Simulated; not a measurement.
Theory: DFT PBE, scalar-relativistic, plane waves, PAW. Settings: cutoff 420 eV, Γ-centred meshes spaced at most about 0.3 Å⁻¹, and about 0.25 Å⁻¹ or finer for metals (2π included), Gaussian smearing. No spin polarisation.

Each guess is relaxed in cell and atoms at zero pressure, on a coarse mesh first where it starts far from rest and then on a converged one. The steps can't lower the symmetry of the start, but it can rise. Energies are static (0 K, no zero-point motion).

Two unrelaxed guesses for HfB₃N:

Guess 1.

```yaml
crystal:
  lattice:
    - [3.15227, 0.00000, 0.00000]
    - [0.00000, 3.15227, 0.00000]
    - [0.00000, 0.00000, 5.45279]
  atoms:
    - { symbol: Hf, position: [0.50000, 0.50000, 0.50000] }
    - { symbol: B, position: [0.00000, 0.00000, 0.33255] }
    - { symbol: B, position: [0.00000, 0.00000, 0.66745] }
    - { symbol: B, position: [0.00000, 0.00000, 0.00000] }
    - { symbol: N, position: [0.50000, 0.50000, 0.00000] }
```

Guess 2.

```yaml
crystal:
  lattice:
    - [4.27016, 0.00000, 0.00000]
    - [-2.13508, 3.69807, 0.00000]
    - [0.00000, 0.00000, 3.99011]
  atoms:
    - { symbol: Hf, position: [0.00000, 0.00000, 0.50000] }
    - { symbol: B, position: [0.50000, 0.00000, 0.00000] }
    - { symbol: B, position: [0.00000, 0.50000, 0.00000] }
    - { symbol: B, position: [0.50000, 0.50000, 0.00000] }
    - { symbol: N, position: [0.00000, 0.00000, 0.00000] }
```

Problem. Which guess leads to the lower structure, and by how much?

Solution. Guess 1 ends lower, by 0.67 eV/atom. Guess 1: P4/mmm at 10.8 Å³/atom → P4/mmm at 11.1 Å³/atom; Guess 2: P6/mmm at 12.6 Å³/atom → P6/mmm at 10.1 Å³/atom. Counting B or Hf atoms around N (for each partner element, those within 1.25 times its shortest distance or 1.15 times the sum of covalent radii, where it is the nearest in units of that sum or under 1.3; a plus sign parts groups by distance over the sum of covalent radii), the end of guess 1 has N 2 and the end of guess 2 has N 2+6. The end of guess 1 holds B–B chains (shortest 1.46 Å); the end of guess 2 holds B–B nets (shortest 1.85 Å). End of guess 1. Conventional cell: a = 3.494 Å, c = 4.539 Å. Hf has 2 N at 2.27 Å and 8 B at 2.58 Å; B on a site of symmetry 4mm is surrounded by 2 B at 1.46–1.54 Å, 4 Hf at 2.58 Å and 4 N at 2.91 Å; around N lie 2 Hf at 2.27 Å, 4 B at 2.47 Å and 8 B at 2.91 Å; 1 more site not described. End of guess 2. Conventional cell: a = 3.706 Å, c = 4.254 Å. Hf has 2 N at 2.13 Å and 12 B at 2.82 Å; B has 4 B at 1.85 Å, 2 N at 1.85 Å and 4 Hf at 2.82 Å; N has 6 B at 1.85 Å and 2 Hf at 2.13 Å.

Ends held by symmetry can be saddle points. Neither end is the lowest form computed: that has space group R32 (No. 155) and lies 0.53 eV/atom below the better end. Even the lowest of the cells shown lies +0.34 eV/atom against the elements. These runs have no spin–orbit coupling, which can matter for Hf. Some candidate types were left out of the draw beforehand, so a known form may be missing.
